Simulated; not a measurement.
System: HfBr3, a cell derived from the structure in space group 194 by a strain and random displacements, 8 atoms in the cell.

Method: development build, PBE, all-electron LAPW, scalar-relativistic with a first-order correction to Dirac's equation for the inner shells, point nucleus.

k-mesh 4×1×1 Γ-centred; Fermi–Dirac smearing of 0.15 eV; no spin polarisation; no spin–orbit coupling.

```xyz
8
Lattice="0.0694 -0.0150 3.2638 9.6169 -0.0303 0.2045 -4.8347 8.4224 -0.1406" Properties=species:S:1:pos:R:3 pbc="T T T"
Hf    1.3187    0.3986    2.9687
Hf    6.0915    3.3289    1.4353
Br    4.3630    7.8917    1.3721
Br   -1.7435    7.8422    1.2483
Br    1.3240    2.4616    1.3096
Br   -1.7894    4.2205    2.8055
Br    4.3815    4.2145    3.0593
Br    6.1455    1.2624    3.0944
```

(1) Is the cell under compression or tension, and by how much?

(2) Which atom feels the largest force? Give all forces.

## Answers

(1) The pressure is 6.98 GPa, so at these settings the cell is compressed and would expand.

(2) Br6, 2.199 eV/Å.

```tsv
atom	Fx (eV/Å)	Fy (eV/Å)	Fz (eV/Å)
Hf1	1.190	0.787	-0.222
Hf2	-0.464	-1.423	-0.350
Br3	-1.577	-0.948	0.494
Br4	0.395	-0.354	-0.426
Br5	-0.044	0.467	0.162
Br6	1.872	1.143	0.168
Br7	-1.358	0.896	0.333
Br8	-0.014	-0.567	-0.160
```

The k-mesh is coarse, so these values belong to this mesh and can lie far from the converged ones.
